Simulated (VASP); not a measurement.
**Results of a VASP single-point calculation on CsI (strained rocksalt)**

POSCAR

```
Cs I
 1.0000000000000000
     0.0000000000000000    3.8737447475000000    3.9029438285000002
     3.8737447475000000    0.0000000000000000    3.9029438285000002
     3.8737447475000000    3.8737447475000000    0.0000000000000000
 Cs  I
   1   1
Cartesian
  0.0000000000000000  0.0000000000000000  0.0000000000000000
  3.8737447475000000  3.8737447475000000  3.9029438285000002
```

The gap between bands v and c is 3.93 eV and the least direct gap is 3.93 eV.

Band v is the last that the valence electrons fill when counted band by band, and c is the next. Levels in eV from the top of v:

```json
{"point": "Γ", "v−1": "0.00", "v": "0.00", "c": "3.93", "c+1": "5.64"}
{"point": "X", "v−1": "-0.11", "v": "-0.10", "c": "4.46", "c+1": "5.92"}
{"point": "K", "v−1": "-0.27", "v": "-0.22", "c": "5.10", "c+1": "6.74"}
{"point": "L", "v−1": "-0.35", "v": "-0.34", "c": "5.89", "c+1": "6.37"}
{"point": "W", "v−1": "-0.23", "v": "-0.22", "c": "5.72", "c+1": "5.72"}
```

Which of these levels of theory gave these results?
A. PBE
B. LDA
C. PBEsol
D. HSE06
E. PBE with spin–orbit coupling
F. r²SCAN
G. PBE0

A.

The INCAR was:

```
NELM = 120
ENCUT = 520
NSW = 0
GGA = PE
ISIF = 2
SIGMA = 0.02
LWAVE = .FALSE.
NBANDS = 15
IBRION = -1
EDIFF = 1E-7
LREAL = .FALSE.
LCHARG = .FALSE.
PREC = Accurate
LASPH = .TRUE.
ISMEAR = -1
```

Cost: the PBE single point behind this (2 atoms in its input) took 60 s of wall time on one MPI rank of Intel Xeon Platinum 8488C. Command: `mpirun -np 1 vasp_std`. The host was shared with other jobs, which can slow a run.
